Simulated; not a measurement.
The elements of this relaxed trial crystal are hidden behind letters.

```
lattice vectors (Å)
   4.4500    0.0000    0.0000
   0.0000    4.4500    0.0000
   0.0000    0.0000   18.8566
fractional positions
X 0.0000 0.0000 0.8266
X 0.5000 0.5000 0.6632
X 0.0000 0.0000 0.5000
X 0.5000 0.5000 0.3368
X 0.0000 0.0000 0.1734
Z 0.5000 0.5000 0.0000
Q 0.5000 0.0000 0.7448
Q 0.0000 0.5000 0.5816
Q 0.5000 0.0000 0.4184
Q 0.0000 0.5000 0.2552
Q 0.5000 0.0000 0.0928
Q 0.0000 0.5000 0.9072
```

Theory: DFT PBE, scalar-relativistic, plane waves, PAW. Plane waves to 420 eV, a 6×6×2 mesh through Γ for the 12-atom cell and 0.02 eV Gaussian smearing; no spin polarisation.

| Item | Value |
| --- | --- |
| Space group | P-4m2 (No. 115) |
| Conventional cell | a = 4.450 Å, c = 18.857 Å |
| Volume per atom | 31.12 Å³ |
| Density | 4.36 g/cm³ |
| Formation energy | −0.156 eV/atom |
| Gap on the 6×6×2 mesh of the 12-atom cell | 0.88 eV |

Energies are uncorrected and count from the elements' standard states at the same level.

Question: X is a p-block element of period 3, Z is a p-block element of period 5 and Q is a p-block element of period 5. Which elements are they?

Answer: X = Al, Z = In, Q = Sb, so the formula is Al5InSb6. Density times volume gives a mean mass of 4.36 × 31.12/1.6605 = 81.7 u per atom, and this set has 81.7 u. Around Al on a site of symmetry 2mm lie 4 Sb at 2.70–2.71 Å; In is surrounded by 4 Sb at 2.83 Å; Sb on its first site has 4 Al at 2.71 Å; 4 more sites not described. Other sets within the hints have nearly the same mass, so mass alone doesn't settle it; this one was computed.

Spin–orbit coupling, which can matter for Sb, is left out. Kohn–Sham gaps at this level usually fall short of measured ones. The missing spin–orbit coupling can work the other way here. A later test with randomly moved atoms came back to the same energy, though modes that don't fit the test's cell weren't probed.

Wall times with 12 atoms in the input, where recorded: PBE single point, 8.5 s; PBE cell relaxation (2 runs), 81 s to 3.6 min each. They ran on one thread of Intel Xeon Platinum 8259CL (Skylake/Cascade Lake). Launch command: `dft run input.yaml --threads 1 --pin off --max-ram 2560MiB --backend cpu --events-out ev --progress --plain --runs-dir out`. Each time covers all that its run computed. The hosts were shared, so the times are rough. The program was a development build.
